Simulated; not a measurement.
The calculation used DFT PBE, scalar-relativistic, plane waves, PAW. All cells share a 420 eV cutoff and Γ-centred k meshes spaced at most about 0.3 Å⁻¹ (about 0.25 or finer for metals, 2π included). No spin polarisation.

All energies are static (0 K, no zero-point motion).

Question: Order these relaxed structures of TeF3 by energy, lowest first, with the energy over the lowest of them.
1.

```
CELL_PARAMETERS angstrom
3.61944 0.00000 0.00000
0.00000 3.61944 0.00000
0.00000 0.00000 7.18722
ATOMIC_POSITIONS crystal
Te 0.00000 0.00000 0.00000
F 0.00000 0.00000 0.27404
F 0.00000 0.00000 0.72596
F 0.50000 0.50000 0.00000
```

2.

```
CELL_PARAMETERS angstrom
4.58473 0.00000 0.00000
0.00000 4.58473 0.00000
0.00000 0.00000 4.58473
ATOMIC_POSITIONS crystal
Te 0.00000 0.00000 0.00000
Te 0.50000 0.50000 0.50000
F 0.00000 0.50000 0.25000
F 0.00000 0.50000 0.75000
F 0.25000 0.00000 0.50000
F 0.75000 0.00000 0.50000
F 0.50000 0.75000 0.00000
F 0.50000 0.25000 0.00000
```

3.

```
CELL_PARAMETERS angstrom
4.47989 0.00000 0.00000
0.00000 4.47989 0.00000
0.00000 0.00000 4.47989
ATOMIC_POSITIONS crystal
Te 0.00000 0.00000 0.00000
F 0.50000 0.00000 0.00000
F 0.00000 0.50000 0.00000
F 0.00000 0.00000 0.50000
```

Answer: 3 (0 meV/atom), 1 (142 meV/atom), 2 (423 meV/atom). Forms: cell 3 ReO3 type, Pm-3m; cell 1 P4/mmm; cell 2 Pm-3n. Counting F atoms around Te (those within 1.25 times the shortest such distance or 1.15 times the sum of covalent radii; the shortest distance is added where it is long for a bond): cell 3 has Te 6; cell 1 has Te 2; cell 2 has Te 12 from 2.6 Å. All come from invented guesses.

No dispersion correction is applied, so the spacing and binding between layers, chains or molecules are poorly described (P4/mmm), and this can change margins and order among such cells. These runs have no spin–orbit coupling, which can matter for Te. In Pm-3m, P4/mmm an odd number of electrons in the primitive cell allows no gap without spin; a larger cell or a magnetic state could open one. A magnetic state wasn't ruled out in cells without spin, among them Pm-3m, P4/mmm. Cells relaxed within their symmetry can be saddle points. Some types were kept out of the candidates beforehand, so the set may lack a known form.
